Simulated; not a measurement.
InAs under strain: ¹¹⁵In nuclear quadrupole resonance

Cell: a structure deposited in the COD, relaxed with PBE at fixed cell and then changed (z stretched by 3 %, ions relaxed).

```
In As
1.0
     0.00000    3.02900    3.11987
     3.02900    0.00000    3.11987
     3.02900    3.02900    0.00000
In As
1 1
Direct
  0.00000 0.00000 0.00000
  0.25000 0.25000 0.25000
```

Atom numbers follow the list; atoms alike are taken as one site, whose name carries the number of the first.

Level of theory: DFT, PBE, plane waves and PAW, scalar-relativistic, 420 eV cutoff, Γ-centred 13×13×13 k-points, Fermi–Dirac smearing 0.05 eV.

¹¹⁵In: I = 9/2, Q = 772.0 mb (year-2017 value). Static lattice, zero field.

Problem. Predict the zero-field ¹¹⁵In lines of each site.

Solution. For I = 9/2 and η = 0 the lines are |C_Q|/24 times 1, 2, 3 and 4; η shifts the lowest up most.

```csv
site,atoms,V_zz (10²¹ V/m²),C_Q (MHz),η,line frequencies (MHz)
In,1,-1.08,-20.1,0.00,"0.838, 1.68, 2.51, 3.35"
```

Problem. And for 113In (I = 9/2, Q = 761.0 mb) on In?

Solution. C_Q scales with Q to -19.8 MHz, with lines at 0.826, 1.65, 2.48, 3.30 MHz.

An axis of threefold or higher order runs through In, so V_zz lies along it and η is zero.

With no gap above 0.1 eV, as in a metal, the gradients can converge slowly in k. Without spin–orbit coupling (the program notes it for In) the gradients can shift by some per cent, and by up to a factor of two, as the program warns. Semilocal functionals make gaps too small and can close them, so the real compound need not be a metal.

The relaxation (1 step) took 16 s of wall time (16 s of CPU time) and 0.6 GiB at its peak, on 1 thread of Intel Xeon Platinum 8488C (Sapphire Rapids) (x86_64; 16 cores open to the job, memory cap 3.0 GiB, no GPU), a shared host with a load of 0.1 a core.
